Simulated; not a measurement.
All numbers below come from DFT PBE, scalar-relativistic, plane waves, PAW, and for the lanthanide a 4f-in-core norm-conserving potential. Settings: cutoff 770 eV, Γ-centred meshes spaced at most about 0.3 Å⁻¹, and about 0.25 Å⁻¹ or finer for metals (2π included), Gaussian smearing. No spin polarisation.

Each guess is relaxed in cell and atoms at zero pressure, on a coarse mesh first where it starts far from rest and then on a converged one. The steps can't lower the symmetry of the start, but it can rise. Energies are static (0 K, no zero-point motion).

Two unrelaxed guesses for ErSbPb₄:

A.

```yaml
crystal:
  lattice:
    - [0.00000, 4.35815, 4.35815]
    - [4.35815, 0.00000, 4.35815]
    - [4.35815, 4.35815, 0.00000]
  atoms:
    - { symbol: Er, position: [0.50000, 0.50000, 0.50000] }
    - { symbol: Sb, position: [0.75000, 0.75000, 0.75000] }
    - { symbol: Pb, position: [0.12424, 0.12424, 0.12424] }
    - { symbol: Pb, position: [0.62727, 0.12424, 0.12424] }
    - { symbol: Pb, position: [0.12424, 0.62727, 0.12424] }
    - { symbol: Pb, position: [0.12424, 0.12424, 0.62727] }
```

B.

```yaml
crystal:
  lattice:
    - [4.27311, 0.00000, 0.00000]
    - [-2.13655, 3.70062, 0.00000]
    - [0.00000, 0.00000, 9.48811]
  atoms:
    - { symbol: Er, position: [0.00000, 0.00000, 0.00000] }
    - { symbol: Sb, position: [0.00000, 0.00000, 0.50000] }
    - { symbol: Pb, position: [0.66667, 0.33333, 0.23369] }
    - { symbol: Pb, position: [0.33333, 0.66667, 0.76631] }
    - { symbol: Pb, position: [0.33333, 0.66667, 0.23369] }
    - { symbol: Pb, position: [0.66667, 0.33333, 0.76631] }
```

Problem. Do they relax into the same structure? If not, which is lower?

Solution. No. B ends lower, by 154 meV/atom. A: F-43m at 27.6 Å³/atom → F-43m at 31.2 Å³/atom; B: P6/mmm at 25.0 Å³/atom → P6/mmm at 30.1 Å³/atom. The shortest distance is 3.20 Å (Pb–Pb) in the end of A and 3.20 Å (Pb–Pb) in the end of B. End of A. Conventional cell: a = 9.082 Å. Er is surrounded by 12 Pb at 3.76 Å and 4 Sb at 3.93 Å; around Sb lie 12 Pb at 3.77 Å and 4 Er at 3.93 Å; Pb is surrounded by 6 Pb at 3.20–3.22 Å, 3 Er at 3.76 Å and 3 Sb at 3.77 Å. End of B. Conventional cell: a = 5.694 Å, c = 6.443 Å. Er has 2 Sb at 3.22 Å and 12 Pb at 3.67 Å; Sb is surrounded by 2 Er at 3.22 Å and 12 Pb at 3.66 Å; Pb has 5 Pb at 3.20–3.29 Å, 3 Sb at 3.66 Å and 3 Er at 3.67 Å.

Ends held by symmetry can be saddle points. Spin–orbit coupling, which can matter for Pb and Sb, is left out.

The lanthanide is trivalent by construction, without f bands, f moments or other valences.
